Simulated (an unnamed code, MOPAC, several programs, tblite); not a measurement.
## Many methods on one cell: WSe2 (bilayer, stacking AB')

A WSe2 bilayer, stacking AB', relaxed with r2SCAN+rVV10 in the unnamed code, was computed with several methods. The sheet's in-plane cell has a = 3.298 Å, b = 3.298 Å (γ = 120.0°), and its outermost atoms lie 10.50 Å apart along the normal. Around W lie 6 Se at 2.53 Å; around Se lie 3 W at 2.53 Å. Simulation only: spin-unpolarised, and no claim that this is the phase found in nature.

```yaml
crystal:
  lattice:
    - [3.29814, 0.00000, 0.00000]
    - [-1.64907, 2.85628, 0.00000]
    - [0.00000, 0.00000, 44.81555]
  atoms:
    - { symbol: W, position: [0.33333, 0.66667, 0.23239] }
    - { symbol: Se, position: [0.66667, 0.33333, 0.26957] }
    - { symbol: Se, position: [0.66667, 0.33333, 0.19524] }
    - { symbol: W, position: [0.00000, 0.00000, 0.39239] }
    - { symbol: Se, position: [0.66667, 0.33333, 0.42954] }
    - { symbol: Se, position: [0.66667, 0.33333, 0.35522] }
```
Periodic in the plane only; c spans the vacuum.

Gaps and times are for a single point on this cell. Times are rough, from shared hosts (Arm Neoverse V2), and each method has its own mesh and cell size. PM7 (MOPAC): levels, charges or heat of formation failed a check of plausibility, so no values are given. PM7 (MOPAC), GFN1-xTB (tblite), GFN2-xTB (tblite) treat a cluster of cells at its zone centre, which samples few k points: where these miss a band edge, the gap comes out too large for that reason alone. Gaps from k meshes are read at a limited set of points (mesh, symmetry points, PBE's band edges), so each method's own least gap may be somewhat smaller. xTB and the PM methods were fitted mostly to molecules, and can miss a solid's gap by electronvolts. d marks a direct gap, i an indirect one (no mark: not told apart), a dash a value that wasn't computed or didn't pass its checks.

```tsv
method	kind	gap (eV)	atoms computed	processor time
GFN1-xTB (tblite)	tight binding	2.03	54	–
GFN2-xTB (tblite)	tight binding	1.14	54	–
light PBE (260 eV, its own mesh)	light plane-wave	1.58 i	6	7.8 s
PBE	semilocal	1.58 i	6	37 s
r2SCAN	semilocal	1.71 d	6	87 s
PM7 (MOPAC)	semi-empirical	–	54	–
```

Against r2SCAN (1.71 eV) the nearest gap at the points sampled is that of light PBE (260 eV, its own mesh) (-0.13 eV) and the farthest that of GFN2-xTB (tblite) (-0.57 eV). r2SCAN is only a yardstick of convenience: semilocal gaps usually lie below measured ones, which GLLB-SC and hybrids aim to mend.

Runs without a result: GLLB-SC (GPAW) (single point).

Spin-orbit coupling is left out, which matters wherever the heavy atoms make up the band edges.
